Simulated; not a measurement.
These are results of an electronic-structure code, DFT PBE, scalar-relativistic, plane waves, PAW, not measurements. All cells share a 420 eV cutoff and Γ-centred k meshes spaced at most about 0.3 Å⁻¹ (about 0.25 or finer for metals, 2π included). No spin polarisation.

All energies are static (0 K, no zero-point motion).

Task: Order these relaxed structures of InBiSe4 by energy, lowest first, with the energy over the lowest of them.
A. Space group P-3m1 (No. 164), trigonal, a = 4.139 Å, c = 10.621 Å. Around In lie 6 Se at 2.81 Å; Bi is surrounded by 6 Se at 2.94 Å; around Se on its first site lie 3 In at 2.81 Å and 3 Se at 3.19 Å; around Se on its second site lie 3 Bi at 2.94 Å and 3 Se at 3.19 Å.
B. Space group P4/mmm (No. 123), tetragonal, a = 5.480 Å, c = 5.573 Å. In has 8 Se at 3.12 Å and 4 Bi at 3.87 Å; Bi has 8 Se at 3.12 Å and 4 In at 3.87 Å; Se is surrounded by 1 Se at 2.57 Å, 1 Se at 3.00 Å, 2 Bi at 3.12 Å and 2 In at 3.12 Å.

Result: A (0 meV/atom), B (114 meV/atom). Counting Se atoms around Bi and In (those within 1.25 times the shortest such distance or 1.15 times the sum of covalent radii, 1.27 where that leaves under three; the shortest distance is added where it exceeds 1.18 times the sum of covalent radii): A has In 6, Bi 6; B has In 8 from 3.1 Å, Bi 8. B holds Se–Se pairs (shortest 2.57 Å); in A the shortest Se–Se distance is 3.19 Å. Both come from invented guesses. The lowest form computed isn't among them: it has space group P2/m (No. 10), 30.0 Å³/atom and lies 63 meV/atom below the best shown.

No dispersion correction is applied, so the spacing and binding between layers, chains or molecules are poorly described (P-3m1), and this can change margins and order among such cells. Spin–orbit coupling, which can matter for Bi, is left out. Cells relaxed within their symmetry can be saddle points. Some candidate types were left out of the draw beforehand, so a known form may be missing.
